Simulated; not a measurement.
**Straining TiO2 (P3_121): density functionals against G0W0**

Wanted: gap changes of TiO2 (P3_121) under several strains (per length; ions relaxed at each).

Method: a semilocal functional, HSE06 and G0W0, plane waves, PAW.

## Step 1: The structure

Symmetry: P3_121, No. 152, trigonal system. Conventional cell: a = 5.291 Å, b = 5.291 Å, c = 6.133 Å, α = 90.00°, β = 90.00°, γ = 120.00°. Nearest to Ti lie 4 O at 1.79 to 1.80 Å. O has 2 Ti at 1.79 to 1.80 Å nearest. Farther neighbours and most contacts between anions are not listed.

As a file:

```cif
data_structure
_symmetry_space_group_name_H-M 'P 1'
_symmetry_Int_Tables_number 1
_cell_length_a 5.2910
_cell_length_b 5.2910
_cell_length_c 6.1330
_cell_angle_alpha 90.000
_cell_angle_beta 90.000
_cell_angle_gamma 120.000
_cell_volume 148.69
loop_
_atom_site_label
_atom_site_type_symbol
_atom_site_fract_x
_atom_site_fract_y
_atom_site_fract_z
_atom_site_occupancy
Ti1 Ti 0.45815 0.00000 0.33333 1
Ti2 Ti 0.00000 0.45815 0.66667 1
Ti3 Ti 0.54185 0.54185 0.00000 1
O4 O 0.41174 0.28815 0.22397 1
O5 O 0.71185 0.12359 0.55731 1
O6 O 0.87641 0.58826 0.89064 1
O7 O 0.28815 0.41174 0.77603 1
O8 O 0.12359 0.71185 0.44269 1
O9 O 0.58826 0.87641 0.10936 1
```

The start is a cell from the Crystallography Open Database. This is not the form that TiO2 usually takes at ambient conditions.

## Step 2: Unstrained: relaxing the ions

Gaps follow bond lengths, so the structure is brought to rest first.

This step: DFT, LDA, plane waves, PAW; PAW set soft_1.

The input, input.yaml:

```yaml
crystal:
  lattice:
    - [5.291, 0.0, 0.0]
    - [-2.6455, 4.5821404114, 0.0]
    - [0.0, 0.0, 6.133]
  atoms:
    - { symbol: Ti, position: [0.4581547199, 0.0, 0.3333333333] }
    - { symbol: Ti, position: [0.0, 0.4581547199, 0.6666666667] }
    - { symbol: Ti, position: [0.5418452801, 0.5418452801, 0.0] }
    - { symbol: O, position: [0.411744694, 0.2881530826, 0.2239738742] }
    - { symbol: O, position: [0.7118469174, 0.1235916113, 0.5573072075] }
    - { symbol: O, position: [0.8764083887, 0.588255306, 0.8906405409] }
    - { symbol: O, position: [0.2881530826, 0.411744694, 0.7760261258] }
    - { symbol: O, position: [0.1235916113, 0.7118469174, 0.4426927925] }
    - { symbol: O, position: [0.588255306, 0.8764083887, 0.1093594591] }
kpoints:
  mp_grid: { grid: [6, 6, 4] }
hamiltonian:
  xc: lda
  pseudopotentials: { kind: paw, paw: { folder: soft_1 }, xc_functional: pbe }
scf:
  occupations: { method: fermi_dirac, width: 0.02 }
relax:
  f_tol: 0.01
```

Launch:

```sh
$ dft run input.yaml --threads 3 --pin off --max-ram 92160MiB --backend cuda --events-out ev --progress --plain --runs-dir out --devices 1 --max-vram 13GiB
```

Numbers of over 12 decimals in the logs are rounded to 6 here.

The program printed:

```text
GPUs: using 1 of 1 available (devices: 1).
Engine: dft, x86_64-unknown-linux-gnu
Pseudopotentials: kind: paw
Pseudopotential: Ti, paw, valence charge 12, recommended cutoff 420 eV (normal), soft_1/Ti.paw
Pseudopotential: O, paw, valence charge 6, recommended cutoff 420 eV (normal), soft_1/O.paw
Functional definition: SPW92
  exchange = slater_x
  correlation = pw_c
device memory: the entry about to start is reckoned to put 2.0 GiB on a device that reports 70.4 GiB free (of which the cap on the GPU budget leaves the run 13.0 GiB)
GPU FFT provider: cuFFT
GPU libraries: cuBLAS 13.8.2, cuFFT 12.4.0, cuSOLVER 12.3.4
Crystal: 9 atoms, lattice volume = 148.689 Å³
Basis set: ecut = 420 eV, 2943 PW (Γ)
Bands: 45, of which v1, the nominal top of the filled ones, is band 36 counted from 1 (35 counted from 0)
Symmetry: 6 space group operations
Space group: P3121 (ITA 152), of the structure as read, at distance tolerance 5.3e-5 Å
k-points: 24 of 144 (time reversal used)
Non-local potential: Ti, projectors of the file, l = 0: 3, l = 1: 2, l = 2: 3, l = 3: 1
Non-local potential: O, projectors of the file, l = 0: 2, l = 1: 2, l = 2: 1
PAW form: soft (Blöchl's): semilocal exchange-correlation on the pseudo side does not see the compensation charge
PAW frozen core: Ti, regenerated for the run's functional, and the local potential with it (the file was generated under x = pbe(κ = 0.804, μ = 0.219515), c = pbe(β = 0.066725))
PAW frozen core: O, regenerated for the run's functional, and the local potential with it (the file was generated under x = pbe(κ = 0.804, μ = 0.219515), c = pbe(β = 0.066725))
PAW one-centre angular grid: Ti, 590 points (default); XC on 64 Gauss nodes
PAW one-centre angular grid: O, 110 points (default); XC on 64 Gauss nodes
Initial density: superposition of atomic densities (chi_scale 0.1, normalization cell, long waves kept (reshape's long-wave potential 0.01 eV rms))
Initial wavefunctions: pseudopotential atomic-orbital guess
GPU buffer pool allocated for 58320 grid points (all kernels)
GPU transforms: local potential and band sums: pruned to the plane-wave sphere, on 36×36×45
Functional: x = slater, c = lda
SCF iter   1: F=—  HF=-10696.038074 eV  |F-HF|=—  |Δ(HF+E_count)|=         —  Δρ=5.43e-2  dr2=6.22e0  ethr=3.10e-3  ⟨swp⟩=6.3  Hψ=3871  notcnv=0
preconditioner: auto → Resta (q_TF=auto, 2.418 Å⁻¹)  ε∞=5.6  [insulator: Δε(μ)=3.094 eV  Ē_g=9.786 eV  σ=0.020 eV  W_gap=1.00  n_scr=28 (ndim 8)  ℏωp=21.1 eV  f_vac=0.069  D(μ)=0.00/eV (n_scr^D=0)  ε∞_Penn≈5.6]
SCF iter   2: F=—  HF=-10694.453393 eV  |F-HF|=—  |Δ(HF+E_count)|=    1.58e0  Δρ=2.92e-2  dr2=1.91e0  ethr=3.10e-3  ⟨swp⟩=2.9  Hψ=1917  notcnv=0  defer=72
[...]
SCF 1 converged in 9 iterations: F = -10693.825987 eV  dr2 = 8.12e-8
[...]
relax step   1: F+E_penalty+E_count = -10693.82598728 eV  Δ(F+E_penalty+E_count) = +0.000e0 eV  max|allowed force component| = 1.772e-3 eV/Å  Δτ_max = 0.0000 Å  (9 SCF iters, dr2 threshold 2.50e-6 eV, accepted)
device memory: the entry about to start is reckoned to put 2.0 GiB (of the 2.0 GiB reckoned in all, the device holds 0.1 GiB already) on a device that reports 68.7 GiB free (of which the cap on the GPU budget leaves the run 13.0 GiB)
GPU FFT provider: cuFFT
GPU libraries: cuBLAS 13.8.2, cuFFT 12.4.0, cuSOLVER 12.3.4
[...]
GPU buffer pool allocated for 58320 grid points (all kernels)
GPU transforms: local potential and band sums: pruned to the plane-wave sphere, on 36×36×45
[...]
SCF 2 converged in 2 iterations: F = -10693.825987 eV  dr2 = 3.77e-8
[...]
relax step   2: F+E_penalty+E_count = -10693.82598729 eV  Δ(F+E_penalty+E_count) = -8.542e-9 eV  max|allowed force component| = 1.764e-3 eV/Å  Δτ_max = 0.0000 Å  (2 SCF iters, accepted)
SCF converged after 2 iterations
Free energy (F): -10693.825987 eV
Harris-Foulkes:  -10693.825987 eV  (|F-HF|=9.61e-9)
Internal energy: -10693.825987 eV  (E = F + TS)
E sigma→0 (E₀):  -10693.825987 eV
Fermi energy:    3.712801 eV
--- Per-component energies (eV) ---
  E_band       = -998.456726
  E_kinetic    = 1843.336170
  E_local      = -7439.047425  (includes V_loc(G=0)·N_el)
  E_nonlocal   = 515.700266
  E_hartree    = 2921.326682
  E_xc         = -764.653428
  E_vxc        = -974.121366  (∫ρ·V_xc dr)
  E_paw        = -3889.231116  (= ΣΔE_a)
  E_vpaw       = -786.977974  (= ΣTr[D̂ρ^β])
  E_aug_tail   = 0.004434  (compensation charges beyond the density's cutoff)
  E_ewald      = -3882.820950
  E_core_change = 1.559381  (= ΣΔE_core)
  E_smearing   = -0.000000  (= −TS)
  E_closure    = 0.000000  (closes the sum)
  Σ components = -10693.825987   (vs F -10693.825987, Δ=0.00e0)
--- Forces (eV/Å), atoms counted from 1 ---
  atom   1  Ti     0.00120493     0.00000000    -0.00000000
  atom   2  Ti    -0.00060247     0.00104350     0.00000000
  atom   3  Ti    -0.00060247    -0.00104350    -0.00000000
  atom   4  O      0.00124837     0.00131670     0.00036675
  atom   5  O     -0.00176448     0.00042277     0.00036675
  atom   6  O      0.00051611    -0.00173947     0.00036675
  atom   7  O      0.00051611     0.00173947    -0.00036675
  atom   8  O      0.00124837    -0.00131670    -0.00036675
  atom   9  O     -0.00176448    -0.00042277    -0.00036675
  max |Σ_I F_I| component: 6.90e-17 eV/Å
--- Relaxed structure (2 steps of the walk, 2 accepted, 0 SCFs on fresh bases) ---
  F+E_penalty+E_count = -10693.82598729 eV   max|allowed force component| = 1.764e-3 eV/Å
  atoms:
    - { symbol: Ti, position: [0.458155, 0.0, 0.333333] }
    - { symbol: Ti, position: [0.0, 0.458155, 0.666667] }
    - { symbol: Ti, position: [0.5418452801, 0.5418452801, 0.0] }
    - { symbol: O, position: [0.411745, 0.288153, 0.2239738742] }
    - { symbol: O, position: [0.711847, 0.123592, 0.557307] }
    - { symbol: O, position: [0.876408, 0.588255, 0.890641] }
    - { symbol: O, position: [0.288153, 0.411745, 0.776026] }
    - { symbol: O, position: [0.123592, 0.711847, 0.442693] }
    - { symbol: O, position: [0.588255, 0.876408, 0.109359] }
```

It took 6.7 s on 1 × NVIDIA H100 80GB HBM3 (shared by 6 runs) with 3 threads of AMD EPYC 7R13 (Zen 3), shared host; peak memory 0.93 GiB.

No atom moved by 0.005 Å in the relaxation.

## Step 3: Unstrained: LDA

Changes to input.yaml since step 2:

```diff
@@ -17,2 +17,11 @@
   mp_grid: { grid: [6, 6, 4] }
+  band_path:
+    path:
+      - [0.0, 0.0, 0.0]
+      - [0.5, 0.0, 0.0]
+      - [0.33333333, 0.33333333, 0.0]
+      - [0.0, 0.0, 0.5]
+      - [0.5, 0.0, 0.5]
+      - [0.33333333, 0.33333333, 0.5]
+    npoints: 1
 hamiltonian:
@@ -22,3 +31,6 @@
   occupations: { method: fermi_dirac, width: 0.02 }
-relax:
-  f_tol: 0.01
+  n_extra_bands: 7
+output:
+  eigenvalues: true
+  forces: true
+  stress: true
```

The program printed:

```text
[...]
GPUs: using 1 of 1 available (devices: 1).
[...]
GPU FFT provider: cuFFT
GPU libraries: cuBLAS 13.8.2, cuFFT 12.4.0, cuSOLVER 12.3.4
Crystal: 9 atoms, lattice volume = 148.689 Å³
Basis set: ecut = 420 eV, 2943 PW (Γ)
Bands: 43, of which v1, the nominal top of the filled ones, is band 36 counted from 1 (35 counted from 0)
Symmetry: 6 space group operations
[...]
k-points: 24 of 144 (time reversal used)
[...]
GPU buffer pool allocated for 58320 grid points (all kernels)
[...]
SCF iter   1: F=—  HF=-10696.036980 eV  |F-HF|=—  |Δ(HF+E_count)|=         —  Δρ=5.42e-2  dr2=6.22e0  ethr=3.10e-3  ⟨swp⟩=5.8  Hψ=3675  notcnv=0
[...]
SCF iter  10: F=-10693.825987 eV  HF=-10693.825987 eV  |F-HF|=2.23e-9  |Δ(HF+E_count)|=   2.44e-8  Δρ=2.18e-6  dr2=8.91e-9  ethr=1.39e-10  ⟨swp⟩=4.0  Hψ=2978  notcnv=0
SCF 1 converged in 10 iterations: F = -10693.825987 eV  dr2 = 8.91e-9
[...]
NSCF: frozen V_eff on 6 k-points
SCF converged after 10 iterations
Free energy (F): -10693.825987 eV
[...]
Internal energy: -10693.825987 eV  (E = F + TS)
E sigma→0 (E₀):  -10693.825987 eV
Fermi energy:    3.712829 eV
[...]
--- Forces (eV/Å), atoms counted from 1 ---
  atom   1  Ti     0.00120758     0.00000000     0.00000000
  atom   2  Ti    -0.00060379     0.00104579     0.00000000
  atom   3  Ti    -0.00060379    -0.00104579    -0.00000000
  atom   4  O      0.00122073     0.00131104     0.00035840
  atom   5  O     -0.00174576     0.00040166     0.00035840
  atom   6  O      0.00052503    -0.00171271     0.00035840
  atom   7  O      0.00052503     0.00171271    -0.00035840
  atom   8  O      0.00122073    -0.00131104    -0.00035840
  atom   9  O     -0.00174576    -0.00040166    -0.00035840
  max |Σ_I F_I| component: 4.25e-17 eV/Å
--- Stress (GPa, compression-positive) ---
        0.830315      -0.000000      -0.000000
       -0.000000       0.830315       0.000000
       -0.000000       0.000000      -1.462337
  P = ⅓ Tr σ = 0.0661 GPa (0.661 kbar)
--- Band table (eV; the first three rows and the last of 24) ---
  k-point 0: bands = [... 32 lower, 0.9680, 1.5251, 1.5807, 1.5807, 5.7151, 6.1823, 6.1823, 6.5247, ... 3 higher]
  k-point 1: bands = [... 32 lower, 1.2631, 1.6275, 1.6692, 1.7328, 5.7384, 5.8761, 6.1639, 6.3828, ... 3 higher]
  k-point 2: bands = [... 32 lower, 1.2304, 1.7978, 1.7978, 1.8042, 5.5240, 6.0476, 6.0476, 6.2573, ... 3 higher]
  k-point 23: bands = [... 32 lower, 1.1023, 1.3653, 1.3653, 1.5982, 6.4367, 6.4367, 6.4609, 6.7980, ... 3 higher]
```

It took 8.3 s on 1 × NVIDIA H100 80GB HBM3 (shared by 6 runs) with 3 threads; peak memory 0.92 GiB.

This step gave:

* pressure: 0.06610 GPa
* gap: 3.652 eV
* valence top at: M
* conduction bottom at: A
* least direct gap: 3.720 eV

The gap is indirect, with the least direct gap 0.07 eV higher.

## Step 4: Unstrained: G0W0

G0W0 replaces the xc potential by the self-energy, built once from these orbitals. Only a window of levels is corrected, while the sums run over the empty bands that the input names. This step takes PAW set soft_1 files.

This step: G0W0 on LDA, plane waves, PAW; PAW set soft_1.

input.yaml, the sections that differ from step 3:

```yaml
kpoints:
  mp_grid: { grid: [6, 6, 2] }
scf:
  occupations: { method: fixed }
gw:
  n_empty_bands: 559
  ecut_chi: 140
  qp_bands: [v3, c3]
  qp_kpoints: band_edges
  screening: { model: contour_deformation }
# crystal, hamiltonian: as in step 3
# output: removed
```

The program printed:

```text
GPUs: using 1 of 1 available (devices: 1).
[...]
GPU FFT provider: cuFFT
GPU libraries: cuBLAS 13.8.2, cuFFT 12.4.0, cuSOLVER 12.3.4
Crystal: 9 atoms, lattice volume = 148.689 Å³
Basis set: ecut = 420 eV, 2943 PW (Γ)
Bands: 45, of which v1, the nominal top of the filled ones, is band 36 counted from 1 (35 counted from 0)
Symmetry: 6 space group operations
[...]
k-points: 14 of 72 (time reversal used)
[...]
GPU buffer pool allocated for 58320 grid points (all kernels)
[...]
SCF iter   1: F=—  HF=-10696.039866 eV  |F-HF|=—  |Δ(HF+E_count)|=         —  Δρ=5.43e-2  dr2=6.22e0  ethr=3.10e-3  ⟨swp⟩=4.4  Hψ=2047  notcnv=0  defer=69
[...]
SCF iter   9: F=-10693.825582 eV  HF=-10693.825582 eV  |F-HF|=3.83e-9  |Δ(HF+E_count)|=   1.88e-7  Δρ=5.81e-6  dr2=7.85e-8  ethr=1.39e-10  ⟨swp⟩=8.9  Hψ=2688  notcnv=0
SCF 1 converged in 9 iterations: F = -10693.825582 eV  dr2 = 7.85e-8
[...]
G₀W₀ screening: q 1/14
[... further progress lines ...]
SCF converged after 9 iterations
Free energy (F): -10693.825582 eV
[...]
Internal energy: -10693.825582 eV  (E = F + TS)
E sigma→0 (E₀):  -10693.825582 eV
Fermi energy:    1.872447 eV
[...]
--- Band table (eV; the first three rows and the last of 14) ---
  k-point 0: bands = [... 32 lower, 0.9681, 1.5251, 1.5807, 1.5807, 5.7148, 6.1821, 6.1821, 6.5245, ... 5 higher]
  k-point 1: bands = [... 32 lower, 1.2304, 1.7979, 1.7979, 1.8042, 5.5238, 6.0473, 6.0473, 6.2571, ... 5 higher]
  k-point 2: bands = [... 32 lower, 1.2146, 1.4406, 1.4724, 1.6275, 5.7828, 6.0887, 6.1726, 6.4694, ... 5 higher]
  k-point 13: bands = [... 32 lower, 1.1023, 1.3653, 1.3653, 1.5983, 6.4365, 6.4365, 6.4607, 6.7978, ... 5 higher]
--- G₀W₀: contour deformation, 6 samples at zero and on the imaginary axis and 1 off it, 72 q-points, 559 empty bands' worth ---
  eigenvalues of the whole cell's RPA ε∞ on this k-mesh (on a slab, of 1 + 4πα/V) = 3.6835, 3.6835, 4.1039; static W/v taken at q = 0 is 0.245191
  gw.qp_kpoints: band_edges: 14 of 14 stored k-points solved, in 1 pass; an edge of the gap read off the rows below is read off those points alone
    ik  band        ε_KS         Σx   Σc(E_QP)       V_xc       Z   E_QP_lin       E_QP  E_QP is
     0    34      1.5251   -24.8447     4.3886   -19.8903  0.7153     0.9528     0.9593  root
     0    35      1.5807   -25.1291     4.3016   -20.2972  0.7153     1.0449     1.0504  root
     0    36      1.5807   -25.1291     4.3016   -20.2972  0.7153     1.0449     1.0504  root
     0    37      5.7148   -13.5840    -6.7203   -22.1067  0.7303     7.5870     7.5173  root
     0    38      6.1821   -13.7208    -6.5162   -21.9817  0.7267     7.9958     7.9268  root
     0    39      6.1821   -13.7208    -6.5162   -21.9817  0.7267     7.9958     7.9268  root
     1    34      1.7979   -25.3860     4.3838   -20.4675  0.7161     1.2577     1.2632  root
     1    35      1.7979   -25.3860     4.3838   -20.4675  0.7161     1.2577     1.2632  root
[...]
13    36      1.5983   -25.2820     4.4381   -20.2734  0.7164     1.0213     1.0278  root
    13    37      6.4365   -13.9966    -6.6051   -22.3304  0.7179     8.2374     8.1652  root
    13    38      6.4365   -13.9966    -6.6051   -22.3304  0.7179     8.2374     8.1652  root
    13    39      6.4607   -14.1546    -6.7892   -22.7080  0.7156     8.3008     8.2248  root
```

It took 70 s on 1 × NVIDIA H100 80GB HBM3 (shared by 6 runs) with 3 threads; peak memory 2.2 GiB; 1.8 min of CPU time.

This step gave:

```yaml
bands_summed: 595
rpa_eps_infinity_on_this_mesh_eigenvalues: 3.683, 3.683, 4.104
plane_waves_in_the_screening_matrix: 539
q_points_in_the_mesh: 72
g0w0_gap_on_the_mesh: 5.965 eV
k_of_the_valence_top: 0, -0.5, 0
k_of_the_conduction_bottom: 0, 0, -0.5
starting_gap_on_the_mesh: 3.651 eV
z_at_the_valence_top: 0.7168
z_at_the_conduction_bottom: 0.7306
least_direct_g0w0_gap_on_the_computed_points: 6.037 eV
```

The gap on the mesh goes from 3.65 eV to 5.96 eV, a correction of +2.31 eV. Between the two edge states, bare exchange in place of the xc potential would open the gap by 13.38 eV, and correlation takes back 11.07 eV.

## Step 5: Unstrained: HSE06

HSE06 mixes in a quarter of exact exchange at short range. Exchange couples all pairs of k points, which makes a full band path dear, so levels are read on the mesh and at chosen points.

This step: DFT, HSE06, plane waves, PAW; PAW set soft_1.

Changes to input.yaml since step 4:

```diff
@@ -17,12 +17,18 @@
   mp_grid: { grid: [6, 6, 2] }
+  band_path:
+    path:
+      - [0.0, 0.0, 0.0]
+      - [0.5, 0.0, 0.0]
+      - [0.33333333, 0.33333333, 0.0]
+      - [0.0, 0.0, 0.5]
+      - [0.5, 0.0, 0.5]
+      - [0.33333333, 0.33333333, 0.5]
+    npoints: 1
 hamiltonian:
-  xc: lda
-  pseudopotentials: { kind: paw, paw: { folder: soft_1 }, xc_functional: pbe }
+  xc: hse06
+  pseudopotentials: { kind: paw, paw: { folder: soft_1 } }
 scf:
   occupations: { method: fixed }
-gw:
-  n_empty_bands: 559
-  ecut_chi: 140
-  qp_bands: [v3, c3]
-  qp_kpoints: band_edges
-  screening: { model: contour_deformation }
+  n_extra_bands: 7
+output:
+  eigenvalues: true
```

The program printed:

```text
[...]
GPUs: using 1 of 1 available (devices: 1).
[...]
davidson cushion auto → on  (no smearing: the cushion is to keep the highest requested band from converging to the state above it; pin scf.eigensolver.cushion to override)
[...]
GPU FFT provider: cuFFT
GPU libraries: cuBLAS 13.8.2, cuFFT 12.4.0, cuSOLVER 12.3.4
Crystal: 9 atoms, lattice volume = 148.689 Å³
Basis set: ecut = 420 eV, 2943 PW (Γ)
Bands: 43, of which v1, the nominal top of the filled ones, is band 36 counted from 1 (35 counted from 0)
Symmetry: 6 space group operations
[...]
k-points: 14 of 72 (time reversal used)
[...]
GPU buffer pool allocated for 58320 grid points (all kernels)
[...]
SCF iter   1: F=—  HF=-10917.601798 eV  |F-HF|=—  |Δ(HF+E_count)|=         —  Δρ=5.94e-2  dr2=7.05e0  ethr=1.00e-1  ⟨swp⟩=3.6  Hψ=1884  notcnv=0
[...]
hybrid outer 2: dexx = +5.945e-6 eV, tail = 1.16e-7 eV, Δε = 4.75e-3 eV (about 1.22e-4 eV left of the loop's levels)
[...]
hybrid SCF converged: 2 outer / 11 inner (+6 warm-up), last move |dexx| = 5.94e-6 eV, tail = 1.16e-7 eV
Stability not checked: this state was not tested for a lower state beside it, because the functional holds exact exchange (a hybrid, or Hartree-Fock), whose exchange loop this test does not read (fock_operator; see scf.lower_state_search)
Free energy (F): -10913.165440 eV
Frozen-core exchange: fock
[...]
Internal energy: -10913.165440 eV  (E = F + TS)
E sigma→0 (E₀):  -10913.165440 eV
Fermi energy:    1.174983 eV
[...]
--- Band table (eV; the first three rows and the last of 14) ---
  k-point 0: bands = [... 32 lower, 0.2425, 0.8159, 0.8677, 0.8677, 6.7755, 7.2403, 7.2403, 7.6166, ... 3 higher]
  k-point 1: bands = [... 32 lower, 0.4723, 1.0947, 1.0947, 1.1144, 6.5889, 7.0910, 7.0910, 7.2416, ... 3 higher]
  k-point 2: bands = [... 32 lower, 0.4839, 0.7228, 0.7663, 0.9231, 6.8451, 7.1388, 7.2314, 7.5424, ... 3 higher]
  k-point 13: bands = [... 32 lower, 0.3830, 0.6271, 0.6271, 0.8661, 7.5292, 7.5292, 7.5841, 7.9035, ... 3 higher]
```

The job ended after 32 s (1 × NVIDIA H100 80GB HBM3 (shared by 6 runs) with 3 threads; peak memory 1.6 GiB).

This step gave:

| Quantity | Value |
| --- | --- |
| gap | 5.414 eV |
| valence top at | M |
| conduction bottom at | A |
| least direct gap | 5.475 eV |
| exact-exchange fraction | 0.25 |

The gap stands +1.76 eV against LDA.

(Part 1 of 4 ends here.)

[Paths, hosts, dates, memory and timing lines, banners, echoed tables and standing remarks are left out of the program output.]

[Logs are printed without paths, hosts, clocks, repeated set-up lines and the standing remarks that a program may print on its own settings, such as how far it seeks lower states.]

[Runs of the session that timed out or met a known fault of the program may be left out.]

[Cells called generated may have been cut or substituted from an entry of the Crystallography Open Database or the Materials Project.]

[Hosts, paths, dates, database ids (printed as entryN), source tags and the programs' standing remarks are cut or masked in the printed files.]
